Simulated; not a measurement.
## Calculated field gradients at the nuclei for CdSe under strain

The cell is a COD entry, relaxed with PBE at fixed cell and then changed (z compressed by 3 %, ions relaxed).

```
Cd Se
1.0
     4.29900    0.00000    0.00000
    -2.14950    3.72304    0.00000
     0.00000    0.00000    6.79970
Cd Se
2 2
Direct
  0.33333 0.66667 0.99661
  0.66667 0.33333 0.49661
  0.33333 0.66667 0.38018
  0.66667 0.33333 0.88018
```

Atoms are numbered from 1 in the order listed; like atoms form one site, named after its first atom.

The numbers come from a DFT calculation (PBE, plane waves and PAW, scalar-relativistic, 420 eV cutoff, Γ-centred 12×12×6 k-points, Fermi–Dirac smearing 0.02 eV).

V_zz is the principal component of the electric field gradient with the largest magnitude, η = (V_xx − V_yy)/V_zz and C_Q = eQV_zz/h.

```tsv
site	atoms (order as listed)	first shell	V_zz (10²¹ V/m²)	η	C_Q (MHz)
Cd	1, 2	4 Se at 2.61 Å	0.41	0.00	–
Se	3, 4	4 Cd at 2.61 Å	-2.05	0.00	–
```

An axis of threefold or higher order runs through Cd and Se, so V_zz lies along it and η is zero.

Cd, Se have no stable isotope with a ground-state quadrupole moment in the table, so no C_Q is given.

Without spin–orbit coupling (the program notes it for Cd) the gradients can shift by some per cent, and by up to a factor of two, as the program warns.

Run time: the run behind this (4 atoms in its input) took 52 s (wall time) on one thread of Intel Xeon Platinum 8375C (Ice Lake), with a peak memory of 0.67 GiB. The command was `dft run input.yaml --threads 1 --pin off --max-ram 3072MiB --backend cpu --events-out ev --progress --plain --runs-dir out`. The host was shared with other jobs. The program was a development build.
